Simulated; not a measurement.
**NaYbS₂ in the NaFeO2-type structure**

Method: PBE, scalar-relativistic; collinear spin; PAW, 420 eV, 7×4×7 k-mesh, Gaussian smearing of 0.05 eV; PAW files: the program's generated set soft_2.

```xyz
8
Lattice="1.9821 1.1444 6.6233 -3.9643 2.2888 13.2467 0.0000 -2.2888 6.6233" Properties=species:S:1:pos:R:3 pbc="T T T"
Na    0.0000    0.0000    9.9350
Yb    0.0000    0.0000    0.0000
S     0.0000    0.0000    5.1354
S     0.0000    0.0000   14.7346
Na   -1.9821    1.1444   16.5584
Yb   -1.9821    1.1444    6.6233
S    -1.9821    1.1444   11.7588
S    -1.9821    1.1444   21.3580
```

The start was a prototype's sites filled with these elements; the Crystallography Open Database holds the compound in this structure.

Starting moments: Yb 0.6 μB on each such atom, all parallel.

The run ends ferromagnetic, with site spin moments Yb 0.50; S 0.08 μB.

The cell above (space group R-3m at a tolerance of 0.05 Å) comes from a relaxation within its symmetry on a finer mesh. All atoms were then moved at random (spread 0.10 Å) and the cell was relaxed without symmetry.

Problem. What does it relax into?

Solution. It returns: the energy ends within 0.1 meV/atom of the undisturbed cell and space group R-3m is found again (tolerance 0.05 Å). The test covers only distortions that fit this cell.

(step (a selection, trial steps included), E − E(end) (meV/atom)): (1, 139.1), (2, 26.3), (3, 0.3), (4, 0.0), (5, 0.0)

Without a U the 4f levels of Yb lie too near the Fermi level, so their share of the states there, and what hangs on it, is overstated. For elements this heavy, spin–orbit coupling would shift levels and gaps; it isn't included here. Site moments are of spin, integrated over atomic spheres. Only parallel moments were tried, so the real magnetic order may be another. The k-mesh is coarse, so small energy differences aren't converged.

Wall-clock times with 8 atoms in the input, where recorded: PBE single point, 79 s; PBE cell relaxation, 19 min. They ran on 2 threads of Arm Neoverse V2. Launch command: `dft run input.yaml --threads 2 --pin off --max-ram 2662MiB --backend cpu --events-out ev --progress --plain --runs-dir out`. Each time covers all that its run computed. The hosts were shared, so the times are rough. The program was a development build.
